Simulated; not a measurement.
The calculation used DFT PBE, scalar-relativistic, plane waves, PAW. Cutoff 420 eV, Γ-centred meshes of about 0.25 Å⁻¹ or finer for metals and 0.3 Å⁻¹ for insulators (2π included), Gaussian smearing. No spin polarisation.

Relaxed structures of K2In2Ag3, with energies over the first row. Coordination counts all near atoms (those within 1.25 times the shortest distance at each site; a plus sign parts nearer from farther groups; a slash parts the counts of unlike sites).

```csv
#,form,sites,V (Å³/atom),coordination,ΔE (meV/atom)
1,P-6m2,"K 1b, 1e; In 2h; Ag 3j",36.5,"K 6+6, In 5, Ag 4+2",0
2,P6mm,"K 1a, 1a; In 2b; Ag 3c",31.9,"K 12+1/14, In 9, Ag 4+4",43
3,R-3m,"K 3b, 3a; In 6c; Ag 9d",30.0,"K 6+2/12, In 3, Ag 8+2",73
4,P6/mmm,"K 2c; In 1b, 1a; Ag 3g",27.5,"K 12, In 2+6/8, Ag 6+4",78
5,Cmmm,"K 4i; In 4j; Ag 4j, 2c",33.5,"K 11, In 4, Ag 2/5+2",83
```

A further structure, relaxed alike:

```cif
data_structure
_symmetry_space_group_name_H-M 'P 1'
_symmetry_Int_Tables_number 1
_cell_length_a 5.7288
_cell_length_b 5.7288
_cell_length_c 6.4159
_cell_angle_alpha 90.000
_cell_angle_beta 90.000
_cell_angle_gamma 120.000
_cell_volume 182.35
loop_
_atom_site_label
_atom_site_type_symbol
_atom_site_fract_x
_atom_site_fract_y
_atom_site_fract_z
_atom_site_occupancy
K1 K 0.33333 0.66667 0.00000 1
K2 K 0.66667 0.33333 0.00000 1
In1 In 0.00000 0.00000 0.26926 1
In2 In 0.00000 0.00000 0.73074 1
Ag1 Ag 0.50000 0.00000 0.50000 1
Ag2 Ag 0.00000 0.50000 0.50000 1
Ag3 Ag 0.50000 0.50000 0.50000 1
```

Task: Place it among the others.

Result: It is the lowest, 35 meV/atom below row 1, with space group P6/mmm (No. 191) and 26.1 Å³/atom. Counting all near atoms, this cell has K 15, In 8, Ag 4+4 and row 1 has K 6+6, In 5, Ag 4+2. K has 3 K at 3.31 Å, 6 Ag at 3.61 Å and 6 In at 3.73 Å; around In lie 1 In at 2.96 Å, 6 Ag at 3.22 Å, 1 In at 3.46 Å and 6 K at 3.73 Å; Ag is surrounded by 4 Ag at 2.86 Å, 4 In at 3.22 Å and 4 K at 3.61 Å.

The k mesh leaves some 4 meV/atom of noise in the energy of each metallic cell. With atoms moved at random, the further cell came back. Row 1, row 2, row 3, row 4 and row 5 had no clear such test and can be saddle points. Some types were kept out of the candidates beforehand, so the set may lack a known form.

Wall-clock times, where recorded: PBE cell relaxation (6 runs, 7 atoms), 60 s to 12 min each on one thread; PBE phonon run, 10 min on 3 threads. They ran on Arm Neoverse V1. Launch command of the longest: `dft run input.yaml --threads 1 --pin off --max-ram 2560MiB --backend cpu --events-out ev --progress --plain --runs-dir out`. The times give a sense of scale, and aren't a controlled comparison. The hosts were shared, and the program was a development build.
